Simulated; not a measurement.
Theory: DFT PBE, scalar-relativistic, plane waves, PAW. Cutoff 420 eV, Γ-centred meshes of about 0.25 Å⁻¹ or finer for metals and 0.3 Å⁻¹ for insulators (2π included), Gaussian smearing. No spin polarisation.

Relaxed structures of Sc2GaAs3, with energies over the first row. Coordination counts As atoms around Ga and Sc (those within 1.25 times the shortest such distance or 1.15 times the sum of covalent radii, 1.27 where that leaves under three; a plus sign parts nearer from farther groups; a slash parts the counts of unlike sites).

```csv
#,form,sites,V (Å³/atom),coordination,ΔE (meV/atom)
1,I4/mmm,"Sc 4e; Ga 2a; As 4e, 2b",20.8,"Sc 6, Ga 6",0
2,P-3m1,"Sc 2d; Ga 1a; As 1b, 2d",20.4,"Sc 6, Ga 6",43
3,Immm,"Sc 4i; Ga 2a; As 4j, 2d",20.7,"Sc 6, Ga 6",62
4,P4mm,"Sc 1a, 1b; Ga 1b; As 1a, 1a, 1b",24.1,"Sc 5/6, Ga 5",93
5,Amm2,"Sc 2a, 2b; Ga 2a; As 2b, 2a, 2b",18.8,"Sc 6+2/8, Ga 4+2",93
```

A further structure, relaxed alike:

```xyz
12
Lattice="3.3401 -5.7773 0.0000 3.3401 5.7773 0.0000 -2.2242 0.0000 6.4277" Properties=species:S:1:pos:R:3 pbc="T T T"
Sc   -1.1121    0.0000    3.2139
Sc    2.2280    1.8923    3.2139
Sc    2.2280   -1.8923    3.2139
Sc    3.3401    0.0000    0.0000
Ga    3.3401   -3.8337    0.0000
Ga    3.3401    3.8337    0.0000
As   -0.0214   -1.9592    4.8378
As    4.4774   -1.9592    1.5899
As    4.4774    1.9592    1.5899
As   -0.0214    1.9592    4.8378
As    3.3824    0.0000    4.8632
As    1.0736    0.0000    1.5645
```

**Question.** Where does it fall in the ranking, and at what energy?

**Answer.** It falls between rows 3 and 4, 79 meV/atom above row 1, with space group C2/m (No. 12) and 20.7 Å³/atom. Counting As atoms around Ga and Sc, this cell and row 1 both have Sc 6, Ga 6. Around Sc on a site of symmetry 2/m lie 6 As at 2.74–2.77 Å; Sc on a site of symmetry 2 is surrounded by 6 As at 2.75–2.78 Å; Ga is surrounded by 6 As at 2.71–2.72 Å; As on a site of symmetry 1 is surrounded by 2 Ga at 2.71–2.72 Å and 4 Sc at 2.75–2.78 Å; 2 more sites not described.

For metals, differences of a few meV/atom aren't resolved. Weakly bound directions are ill-defined at this level, which has no dispersion term (P4mm), and this can change margins and order among such cells. Trial moments fell under 0.15 μB along the way in I4/mmm, P-3m1, Immm, P4mm and Amm2; another start might hold them. Cells relaxed within their symmetry can be saddle points.

Wall-clock times, where recorded: PBE single point (5 runs, 6 atoms), 23 to 68 s each; PBE cell relaxation (6 runs, 6 to 12 atoms), 1.7 to 8.7 min each. They ran on one thread of Intel Xeon Platinum 8375C (Ice Lake). Launch command: `dft run input.yaml --threads 1 --pin off --max-ram 2560MiB --backend cpu --events-out ev --progress --plain --runs-dir out`. Each time covers all that its run computed. The hosts were shared, so the times are rough. The program was a development build.
